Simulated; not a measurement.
**RaF2 (fluorite): zero-pressure volume and bulk modulus with BLYP**

An exercise on one series of results from a longer session: the logs are not shown, and one member is left open.

Program: an electronic-structure code. Level of theory: DFT BLYP, scalar-relativistic, plane waves, PAW. These are calculated values, not measurements.

1 further run of the same task is left out (it didn't finish).

### The system as given

Symmetry: Fm-3m, No. 225, cubic system. Conventional cell: a = 6.368 Å, b = 6.368 Å, c = 6.368 Å, α = 90.00°, β = 90.00°, γ = 90.00°. Ra (site symmetry m-3m) is surrounded by 8 F at 2.76 Å. Around F (site symmetry -43m) lie 4 Ra at 2.76 Å.

Structure file:

```cif
data_structure
_symmetry_space_group_name_H-M 'Fm-3m'
_symmetry_Int_Tables_number 225
_cell_length_a 6.3680
_cell_length_b 6.3680
_cell_length_c 6.3680
_cell_angle_alpha 90.000
_cell_angle_beta 90.000
_cell_angle_gamma 90.000
_cell_volume 258.23
loop_
_atom_site_label
_atom_site_type_symbol
_atom_site_symmetry_multiplicity
_atom_site_Wyckoff_symbol
_atom_site_fract_x
_atom_site_fract_y
_atom_site_fract_z
_atom_site_occupancy
Ra1 Ra 4 a 0.00000 0.00000 0.00000 1
F1 F 8 c 0.25000 0.75000 0.75000 1
```

An earlier run on this cell at PBE gave 1.87 GPa at 21.519 Å³/atom (6×6×6 mesh), mesh gap 6.09 eV.

The first run:

Input file input.yaml:

```yaml
crystal:
  lattice:
    - [0.0, 3.1840005424, 3.1840005424]
    - [3.1840005424, 0.0, 3.1840005424]
    - [3.1840005424, 3.1840005424, 0.0]
  atoms:
    - { symbol: Ra, position: [0.0, 0.0, 0.0] }
    - { symbol: F, position: [0.25, 0.25, 0.25] }
    - { symbol: F, position: [0.75, 0.75, 0.75] }
basis:
  ecutwfc: 600
  ecutrho_ratio: 5
kpoints:
  mp_grid: { grid: [6, 6, 6] }
hamiltonian:
  xc: blyp
scf:
  occupations: { method: gaussian, width: 0.05 }
output:
  forces: true
  stress: true
  eigenvalues: true
```

Launch:

```
> dft run input.yaml --threads 4 --pin off --max-ram 6144MiB --backend cpu --events-out ev --progress --plain --runs-dir out
```

Steps of the session up to this table: At the given cell; Stepping to 22.072 Å³/atom; Stepping to 23.095 Å³/atom; Volume × 0.98 of the new zero; Volume × 1.02 of the new zero; Volume × 0.96 of the new zero; Volume × 1.04 of the new zero.

One table of the session follows, with a row left open; its other results are not shown here.

It belongs to the step «Energy and pressure against volume». 

```
volume (Å³/atom)  energy (meV/atom)  pressure (GPa)
          22.171               5.77            2.07
          22.633                  ?               ?
          23.095               0.00            0.01
          23.557               1.26           -0.86
          24.019               4.89           -1.64
```

Q: Estimate the row for volume (Å³/atom) = 22.633 from the others.

Worked estimate for «energy (meV/atom)». A straight line through the neighbours (22.171, 5.77) and (23.095, 0.00) gives 5.77 + (0.00 − 5.77) × (22.633 − 22.171) / (23.095 − 22.171) = 2.88; a parabola fitted to 3 rows on both sides gives 1.50.

The run gave: energy (meV/atom): 1.40; pressure (GPa): 0.98. In «energy (meV/atom)» the line misses by +1.48 and the parabola by +0.10.

Wall time of the runs with 3 atoms in the input, where recorded: PBE single point, 0.88 s; BLYP single point (7 runs), 0.92 to 1 s each. They ran on 4 threads of Arm Neoverse V2. Each time covers all that its run computed. The hosts were shared, so the times are rough. The program was a development build.
